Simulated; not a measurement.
## A series in temperature on LiAlH4

Harmonic vibrational free energy, entropy and heat capacity at constant volume, per atom, from the force constants of a q mesh, imaginary modes left out; plane waves with PAW datasets, Gamma-centred k mesh. The results are calculated, by an electronic-structure code.

Structure of every row (space group Cmcm, No. 63):
```
cell vectors (Å)
   2.6733    -3.9326     0.0000
   2.6733     3.9326     0.0000
   0.0000     0.0000     6.2292
atoms (fractions of the cell vectors)
Li  0.50000  0.50000  0.50000
Li  0.50000  0.50000  0.00000
Al  0.85102  0.14898  0.25000
Al  0.14898  0.85102  0.75000
H   0.73894  0.26106  0.46719
H   0.26106  0.73894  0.53281
H   0.77517  0.72487  0.75000
H   0.27513  0.22483  0.75000
H   0.73894  0.26106  0.03281
H   0.26106  0.73894  0.96719
H   0.72487  0.77517  0.25000
H   0.22483  0.27513  0.25000
```

Settings of every row: functional PBE; dispersion none; spin none; wave cutoff 420 eV; k mesh 6x6x4; occupations fixed; smearing width 0 eV; pressure 0 GPa; phonon method linear response; q mesh 2x2x1.

Limits: coarse q mesh; phonon interpolation lacks quadrupole term; the cell comes from a prototype or a list of computed structures and needn't be the stable phase.

| row | temperature (K) | phonon entropy (kB/atom) | phonon free energy (meV/atom) | phonon heat capacity (kB/atom) |
| --- | --- | --- | --- | --- |
| 1 | 200 | 0.966 | 132.1 | 1.157 |
| 2 | 300 | 1.515 | 121.3 | 1.559 |
| 3 | 400 | 2.006 | 106.1 | 1.849 |
| 4 | 500 | 2.443 | 86.9 | 2.068 |
| 5 | 600 | 2.836 | 64.1 | 2.239 |
| 6 | 700 | 3.191 | 38.1 | 2.373 |
| 7 | 800 | ? | ? | ? |
| 8 | 900 | 3.812 | -22.4 | 2.562 |
| 9 | 1000 | 4.086 | -56.4 | 2.628 |

Question: what phonon entropy should row 7 give?

Worked fit of phonon entropy. Entropy rises as the heat capacity times the change of ln T, so take t = ln(T / 300 K). The shown rows have t = -0.4055, 0, 0.2877, 0.5108, 0.6931, 0.8473, 1.0986, 1.204. Least squares give phonon entropy = 1.5198 + 1.56551 × t + 0.47328 × t² kB/atom; a straight line predicts inner rows, each left out in turn, worse (root mean square 0.11 against 0.0047 kB/atom). The rows lie off it by 0.003, -0.005, -0.003, 0.000, 0.004, 0.005, 0.001, -0.005 (root mean square 0.0037 kB/atom), a smooth pattern that one more power would take up: the form is only approximate. The slope at t = 0, 1.57 kB/atom, estimates the heat capacity at 300 K. The withheld row has t = 0.9808, so the fit gives 1.5198 + 1.56551 × (0.9808) + 0.47328 × (0.9808)² = 3.511 kB/atom.

The calculation gave 3.515 kB/atom. The fit lies 0.004 kB/atom (0.13 % of the column's range) below it; its largest miss of a shown row is 0.005 kB/atom.

The other values of row 7: phonon free energy 9.2 meV/atom; phonon heat capacity 2.479 kB/atom.

The PBE phonon run behind this needed 6.7 min of wall time on one thread of Arm Neoverse V2, with a peak memory of 1 GiB. Launch command: `dft run input.yaml --threads 1 --pin off --max-ram 2560MiB --backend cpu --events-out ev --progress --plain --runs-dir out`. The host was shared, so the time is rough. The program was a development build.
